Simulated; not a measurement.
Level of theory: DFT PBE, scalar-relativistic, plane waves, PAW. All cells share a 420 eV cutoff and Γ-centred k meshes spaced at most about 0.3 Å⁻¹ (about 0.25 or finer for metals, 2π included). No spin polarisation.

Each guess is relaxed in cell and atoms at zero pressure, on a coarse mesh first where it starts far from rest and then on a converged one. The steps can't lower the symmetry of the start, but it can rise. Energies are static (0 K, no zero-point motion).

Two unrelaxed guesses for Sn2TeS3:

A.

```
CELL_PARAMETERS angstrom
4.17578 0.00000 0.00000
-2.08789 3.61633 0.00000
0.00000 0.00000 9.97322
ATOMIC_POSITIONS crystal
Sn 0.33333 0.66667 0.67558
Sn 0.66667 0.33333 0.32442
Te 0.00000 0.00000 0.00000
S 0.00000 0.00000 0.50000
S 0.33333 0.66667 0.17808
S 0.66667 0.33333 0.82192
```

B.

```
CELL_PARAMETERS angstrom
5.99068 0.00000 0.00000
-2.99534 5.18808 0.00000
0.00000 0.00000 6.20977
ATOMIC_POSITIONS crystal
Sn 0.33333 0.66667 0.19000
Sn 0.66667 0.33333 0.81000
Te 0.00000 0.00000 0.50000
S 0.50000 0.50000 0.00000
S 0.50000 0.00000 0.00000
S 0.00000 0.50000 0.00000
```

Question: Where do they end, and which end is lower?

Answer: A ends lower, by 198 meV/atom. A: P-3m1 at 25.1 Å³/atom → P-3m1 at 24.2 Å³/atom; B: P-3m1 at 32.2 Å³/atom → P-3m1 at 29.5 Å³/atom. Counting S or Te atoms around Sn (for each partner element, those within 1.25 times its shortest distance or 1.15 times the sum of covalent radii, where it is the nearest in units of that sum or under 1.3; the shortest distance is added where it exceeds 1.18 times the sum of covalent radii), the end of A has Sn 6 from 2.9 Å and the end of B has Sn 6. End of A. Conventional cell: a = 4.324 Å, c = 8.968 Å. Around Sn lie 6 S at 2.91–2.94 Å; Te has 6 S at 2.88 Å; S on a site of symmetry -3m is surrounded by 6 Sn at 2.94 Å; 1 more site not described. End of B. Conventional cell: a = 5.130 Å, c = 7.754 Å. Around Sn lie 3 S at 2.80 Å and 3 Te at 3.32 Å; around Te lie 6 Sn at 3.32 Å; S is surrounded by 4 S at 2.57 Å and 2 Sn at 2.80 Å.

Ends held by symmetry can be saddle points. These runs have no spin–orbit coupling, which can matter for Te.
